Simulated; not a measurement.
All numbers below come from DFT PBE, scalar-relativistic, plane waves, PAW, and for the lanthanide a 4f-in-core norm-conserving potential. All cells share a 660 eV cutoff and Γ-centred k meshes spaced at most about 0.3 Å⁻¹ (about 0.25 or finer for metals, 2π included). No spin polarisation in the final relaxations.

All energies are static (0 K, no zero-point motion).

Two relaxed structures of NdTe₂:

A.

```cif
data_structure
_symmetry_space_group_name_H-M 'Fd-3m:1'
_symmetry_Int_Tables_number 227
_cell_length_a 9.0698
_cell_length_b 9.0698
_cell_length_c 9.0698
_cell_angle_alpha 90.000
_cell_angle_beta 90.000
_cell_angle_gamma 90.000
_cell_volume 746.08
loop_
_atom_site_label
_atom_site_type_symbol
_atom_site_symmetry_multiplicity
_atom_site_Wyckoff_symbol
_atom_site_fract_x
_atom_site_fract_y
_atom_site_fract_z
_atom_site_occupancy
Nd1 Nd 8 b 0.00000 0.00000 0.50000 1
Te1 Te 16 c 0.12500 0.12500 0.12500 1
```

B.

```cif
data_structure
_symmetry_space_group_name_H-M 'P6/mmm'
_symmetry_Int_Tables_number 191
_cell_length_a 3.4395
_cell_length_b 3.4395
_cell_length_c 11.1485
_cell_angle_alpha 90.000
_cell_angle_beta 90.000
_cell_angle_gamma 120.000
_cell_volume 114.22
loop_
_atom_site_label
_atom_site_type_symbol
_atom_site_symmetry_multiplicity
_atom_site_Wyckoff_symbol
_atom_site_fract_x
_atom_site_fract_y
_atom_site_fract_z
_atom_site_occupancy
Nd1 Nd 1 a 0.00000 0.00000 0.00000 1
Te1 Te 2 e 0.00000 0.00000 0.28172 1
```

Task: Which would you expect to be lower, and how large is the difference?

Result: A is lower, by 137 meV/atom. A has the cubic Laves (C15) type, space group Fd-3m (No. 227), 31.1 Å³/atom and no gap on its mesh; B has space group P6/mmm (No. 191), 38.1 Å³/atom and no gap. Counting Te atoms around Nd (those within 1.25 times the shortest such distance or 1.15 times the sum of covalent radii, 1.27 where that leaves under three), A has Nd 12 and B has Nd 2. Both come from invented guesses. A third cell relaxed alike, in Fm-3m, lies 0.89 eV/atom below the lower of the two. The part of the Crystallography Open Database at hand lists NdTe2 in space group No. 129, which no cell shown has.

No dispersion correction is applied, so the spacing and binding between layers, chains or molecules are poorly described (P6/mmm), and this can change margins and order among such cells. Spin–orbit coupling, which can matter for Te, is left out. In P6/mmm an odd number of valence electrons (the lanthanide is held trivalent, its 4f shell in the core) allows no gap without spin; another valence of the lanthanide, a larger cell or a magnetic state could open one. Cells relaxed within their symmetry can be saddle points.

The lanthanide is trivalent by construction, without f bands, f moments or other valences.

Time and hardware: 3 of the runs behind this (PBE cell relaxation; inputs of 3 to 6 atoms) took 46 s to 6.3 min of wall time each, on one thread of Arm Neoverse V1. Launch command: `dft run input.yaml --threads 1 --pin off --max-ram 2560MiB --backend cpu --events-out ev --progress --plain --runs-dir out`. The hosts were shared, so the times are rough. The program was a development build.
